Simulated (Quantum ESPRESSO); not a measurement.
Input of a Quantum ESPRESSO 7.5 run:

Contents of pw.in:

```
&CONTROL
  calculation = 'scf'
  prefix = 'pwscf'
  outdir = './tmp'
  pseudo_dir = './pseudo'
  tprnfor = .true.
  tstress = .true.
  disk_io = 'nowf'
/
&SYSTEM
  ibrav = 0
  nat = 2
  ntyp = 2
  ecutwfc = 55
  ecutrho = 440
  nbnd = 18
  occupations = 'smearing'
  smearing = 'fd'
  degauss = 0.00367493
/
&ELECTRONS
  conv_thr = 4d-10
  electron_maxstep = 120
  mixing_beta = 0.3
/
ATOMIC_SPECIES
Ti    47.8670 ti_pbe_v1.4.uspp.F.UPF
As    74.9216 As.pbe-n-rrkjus_psl.0.2.UPF
CELL_PARAMETERS angstrom
   0.0000000000    2.8815700000    2.8815700000
   2.8815700000    0.0000000000    2.8815700000
   2.8815700000    2.8815700000    0.0000000000
ATOMIC_POSITIONS angstrom
Ti     0.0000000000    0.0000000000    0.0000000000
As     4.3223550000    4.3223550000    4.3223550000
K_POINTS automatic
8 8 8 0 0 0
HUBBARD {ortho-atomic}
U Ti-3d 5.0
```

Potentials or basis: SSSP 1.3 efficiency PBE.

Run with:

```console
$ OMP_NUM_THREADS=1 pw.x -in pw.in > pw.out
```

Problem. Predict the pressure.

Solution. 3.9 GPa.

Problem. Estimate the band gap on the k mesh.

Solution. None (metal or under the smearing width).

Eigenvalues of the final occupation matrices:
| site | spin | trace | eigenvalues |
| --- | --- | --- | --- |
| Ti 1 3d | each | 1.12 | 0.06 0.06 0.34 0.34 0.34 |

Caveat: U without spin polarisation on a metal has little footing; the U is typed as a test and isn't derived for this compound.

Cost: the PBE+U single point behind this (2 atoms in its input) took 38 s (wall time) on one thread of Arm Neoverse V1. The host was shared with other jobs.
